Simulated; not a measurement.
Theory: DFT PBE, scalar-relativistic, plane waves, PAW. All cells share a 420 eV cutoff and Γ-centred k meshes spaced at most about 0.3 Å⁻¹ (about 0.25 or finer for metals, 2π included). No spin polarisation.

All energies are static (0 K, no zero-point motion).

Two forms of Cu₅SnO₂ were relaxed alike.

A.

```
CELL_PARAMETERS angstrom
3.11876 0.00000 0.00000
-1.55938 2.70092 0.00000
0.00000 0.00000 13.38719
ATOMIC_POSITIONS crystal
Cu 0.66667 0.33333 0.75292
Cu 0.33333 0.66667 0.24708
Cu 0.66667 0.33333 0.37271
Cu 0.00000 0.00000 0.50000
Cu 0.33333 0.66667 0.62729
Sn 0.00000 0.00000 0.00000
O 0.66667 0.33333 0.91395
O 0.33333 0.66667 0.08604
```

B.

```
CELL_PARAMETERS angstrom
-1.88705 1.88705 7.64551
1.88705 -1.88705 7.64551
1.88705 1.88705 -7.64551
ATOMIC_POSITIONS crystal
Cu 0.64466 0.14466 0.50000
Cu 0.14466 0.64466 0.50000
Cu 0.35534 0.85534 0.50000
Cu 0.85534 0.35534 0.50000
Cu 0.50000 0.50000 0.00000
Sn 0.00000 0.00000 0.00000
O 0.68186 0.68186 0.00000
O 0.31814 0.31814 0.00000
```

Question: Which form is favoured at zero pressure, and by what margin per atom?

Answer: A is lower, by 79 meV/atom. A has space group P-3m1 (No. 164), 14.1 Å³/atom and no gap on its mesh; B has space group I4/mmm (No. 139), 13.6 Å³/atom and no gap. Counting Cu or Sn atoms around O (for each partner element, those within 1.25 times its shortest distance or 1.15 times the sum of covalent radii, where it is the nearest in units of that sum or under 1.3), A and B both have O 4. The lower one is the more open, so pressure narrows the difference. Both come from invented guesses.

In P-3m1, I4/mmm an odd number of electrons in the primitive cell allows no gap without spin; a larger cell or a magnetic state could open one. A magnetic state wasn't ruled out in cells without spin, among them P-3m1, I4/mmm. No Hubbard U is applied to the 3d shell of Cu. Cells relaxed within their symmetry can be saddle points.
